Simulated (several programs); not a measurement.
## What each method gives for MgCdTe2 (ordering on zincblende)

MgCdTe2 as one 4-atom ordering (P-4m2) on the zincblende lattice, relaxed with r2SCAN in the unnamed code, was computed with several methods. Space group P-4m2 (No. 115), tetragonal; conventional cell a = 4.613 Å, c = 6.486 Å, 34.50 Å³ an atom. Mg is surrounded by 4 Te at 2.80 Å; Te is surrounded by 2 Mg at 2.80 Å and 2 Cd at 2.84 Å; Cd is surrounded by 4 Te at 2.84 Å. (Calculated; spin-unpolarised; the phase may be known or hypothetical.)

```
Mg Te Cd
1.0
     4.61294    0.00000    0.00000
     0.00000    4.61294    0.00000
     0.00000    0.00000    6.48576
Mg Te Cd
1 2 1
Cartesian
  0.0000 0.0000 0.0000
  0.0000 2.3065 1.5845
  2.3065 0.0000 4.9013
  2.3065 2.3065 3.2429
```

Gaps and times are for a single point on this cell; volume and bulk modulus come from each method's own relaxation or energy curve at fixed shape, which is too stiff where a cell has free coordinates or axes. Times are rough, from shared hosts (Arm Neoverse N1), and each method has its own mesh and cell size. A dagger marks a closed or tiny gap in a crystal that DFT finds insulating: a failure of the method or a wrong SCF state. A double dagger marks a value from a curve with shape and coordinates held. PM6 (MOPAC), PM7 (MOPAC), GFN1-xTB (tblite), GFN2-xTB (tblite) treat a cluster of cells at its zone centre, which samples few k points: where these miss a band edge, the gap comes out too large for that reason alone. Gaps from k meshes are read at a limited set of points (mesh, symmetry points, PBE's band edges), so each method's own least gap may be somewhat smaller. xTB and the PM methods were fitted mostly to molecules, and can miss a solid's gap by electronvolts. Minimal bases can be far off for gaps. Times of the plane-wave ladder aren't listed, since it ran on unlike processors and cards. GLLB-SC's gap includes the derivative discontinuity. G0W0 is at finite bands, cutoff and mesh. d marks a direct gap, i an indirect one (no mark: not told apart), a dash a value that wasn't computed or didn't pass its checks.

```tsv
method	kind	gap (eV)	own volume (Å³/atom)	bulk modulus (GPa)	atoms computed	processor time
PM7 (MOPAC)	semi-empirical	6.94	–	–	cluster	–
PM6 (MOPAC)	semi-empirical	7.37	–	–	cluster	–
GFN1-xTB (tblite)	tight binding	0.22†	34.65‡	37‡	cluster	–
GFN2-xTB (tblite)	tight binding	1.39	36.39‡	29‡	cluster	–
light PBE (260 eV and a coarse mesh)	light plane-wave	1.40 d	–	–	4	4 s
PBE/SZV (CP2K)	small basis	1.32 d	–	–	4	–
PBE/DZVP (CP2K)	small basis	1.44 d	–	–	4	–
PBE	semilocal	1.46 d	35.35	35‡	4	–
PBE/single zeta (GPAW)	small basis	1.43 d	–	–	4	–
PBE+SOC	semilocal	1.20 d	–	–	4	–
r2SCAN	semilocal	2.00 d	34.50	39‡	4	–
GLLB-SC (GPAW)	model potential	2.62	–	–	4	–
PBE0	hybrid	2.94 d	–	–	4	–
HSE06	hybrid	2.31 d	–	–	4	–
G0W0@PBE (120 eV screening cutoff)	many-body	2.33	–	–	4	–
```

Against HSE06 (2.31 eV) and with closed or daggered gaps left aside, the nearest gap at the points sampled is that of G0W0@PBE (120 eV screening cutoff) (+0.02 eV) and the farthest that of PM6 (MOPAC) (+5.06 eV). HSE06 is only a yardstick of convenience, and nearness to it can be luck.

Volumes against r2SCAN's: PBE +2.4 %.

Only the rows marked +SOC include spin-orbit coupling.
